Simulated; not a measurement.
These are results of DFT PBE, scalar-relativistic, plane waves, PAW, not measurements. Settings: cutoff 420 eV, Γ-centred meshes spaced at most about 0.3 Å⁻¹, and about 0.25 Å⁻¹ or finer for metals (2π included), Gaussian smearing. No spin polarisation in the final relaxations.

These are static total energies at zero pressure.

Two forms of Ga₂SbP₃ were relaxed alike.

A. Space group P-6m2 (No. 187), hexagonal, a = 4.459 Å, c = 7.099 Å. Ga is surrounded by 6 P at 2.99 Å, 1 Ga at 3.05 Å, 3 Sb at 3.28 Å and 3 P at 3.28 Å; around Sb lie 3 P at 2.57 Å and 6 Ga at 3.28 Å; around P on its first site lie 3 P at 2.57 Å and 6 Ga at 2.99 Å; P on its second site is surrounded by 3 Sb at 2.57 Å and 6 Ga at 3.28 Å; P on its third site is surrounded by 3 P at 2.57 Å and 6 Ga at 2.99 Å.

B. Space group P4/mmm (No. 123), tetragonal, a = 3.467 Å, c = 9.067 Å. Ga has 4 P at 2.67 Å, 4 P at 2.86 Å, 1 Ga at 2.93 Å, 1 Sb at 3.07 Å and 4 Ga at 3.47 Å; Sb is surrounded by 2 Ga at 3.07 Å, 8 P at 3.18 Å and 4 Sb at 3.47 Å; P on a site of symmetry 4/mmm is surrounded by 2 P at 2.52 Å and 8 Ga at 2.86 Å; around P on a site of symmetry 4mm lie 1 P at 2.52 Å, 4 Ga at 2.67 Å and 4 Sb at 3.18 Å.

Question: Which would you expect to be lower, and how large is the difference?

Answer: B is lower, by 95 meV/atom. A has space group P-6m2 (No. 187), 20.4 Å³/atom and no gap on its mesh; B has space group P4/mmm (No. 123), 18.2 Å³/atom and no gap. The shortest distance is 2.57 Å (Sb–P and P–P) in A and 2.52 Å (P–P) in B. The denser one is the lower, and pressure would at first widen the difference. Even the lower one lies +0.34 eV/atom against the reference forms of the elements (uncorrected), so neither is stable at this level. Both come from invented guesses. A third cell relaxed alike, in P6_3/mmc, lies 92 meV/atom below the lower of the two.

These runs have no spin–orbit coupling, which can matter for Sb. Cells relaxed within their symmetry can be saddle points.

Timing: 3 of the runs behind this (PBE cell relaxation; inputs of 6 to 12 atoms) needed 2.8 to 9.5 min of wall time each, on one thread of Intel Xeon Platinum 8375C (Ice Lake). Launch command: `dft run input.yaml --threads 1 --pin off --max-ram 2560MiB --backend cpu --events-out ev --progress --plain --runs-dir out`. The hosts were shared, and the program was a development build.
